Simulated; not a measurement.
# TaN: from a trial structure to a relaxed crystal

Theory: DFT r2SCAN, scalar-relativistic, plane waves, PAW. Cutoff 500 eV, Γ-centred k mesh, Gaussian smearing, no spin polarisation in the final step.

The start puts TaN on the sites of a reported FeS cell (P4/nmm, No. 129), with Ta in place of Fe, N in place of S, at a guessed volume.

```xyz
4
Lattice="3.1689 0.0000 0.0000 0.0000 3.1689 0.0000 0.0000 0.0000 4.3415" Properties=species:S:1:pos:R:3 pbc="T T T"
Ta    0.0000    0.0000    0.0000
Ta    1.5844    1.5844    0.0000
N     0.0000    1.5844    1.1296
N     1.5844    0.0000    3.2118
```

Cell and atoms relax at zero pressure; the relaxation can't lower the symmetry of the start. After a coarse first stage the cell is made exact in the group found at 0.06 Å.

The zero of energy is the elements' standard structures at the same level (N₂ as a molecule); no fitted shifts are applied.

Task: What does it relax into?

Result: It ends in P4/mmm (No. 123). Conventional cell: a = 2.950 Å, c = 3.083 Å. Ta has 4 N at 2.09 Å; N is coordinated by 4 Ta at 2.09 Å.

```cif
data_structure
_symmetry_space_group_name_H-M 'P4/mmm'
_symmetry_Int_Tables_number 123
_cell_length_a 2.9499
_cell_length_b 2.9499
_cell_length_c 3.0833
_cell_angle_alpha 90.000
_cell_angle_beta 90.000
_cell_angle_gamma 90.000
_cell_volume 26.83
loop_
_atom_site_label
_atom_site_type_symbol
_atom_site_symmetry_multiplicity
_atom_site_Wyckoff_symbol
_atom_site_fract_x
_atom_site_fract_y
_atom_site_fract_z
_atom_site_occupancy
Ta1 Ta 1 a 0.00000 0.00000 0.00000 1
N1 N 1 c 0.50000 0.50000 0.00000 1
```

Task: What are its volume, energy, density and gap?

Result: The volume per atom is 13.41 Å³ and the density is 12.07 g/cm³. The energy over the elements is -0.79 eV/atom. The gap on the 18×18×18 mesh is 0 eV (a metal).

The final run used a 18×18×18 mesh on its 2-atom cell and 0.10 eV smearing. The k mesh leaves about 4 meV/atom of noise in metals. Spin–orbit coupling is left out. A structure relaxed within its symmetry needn't be a true minimum. The steps took roughly 7 core-minutes in all.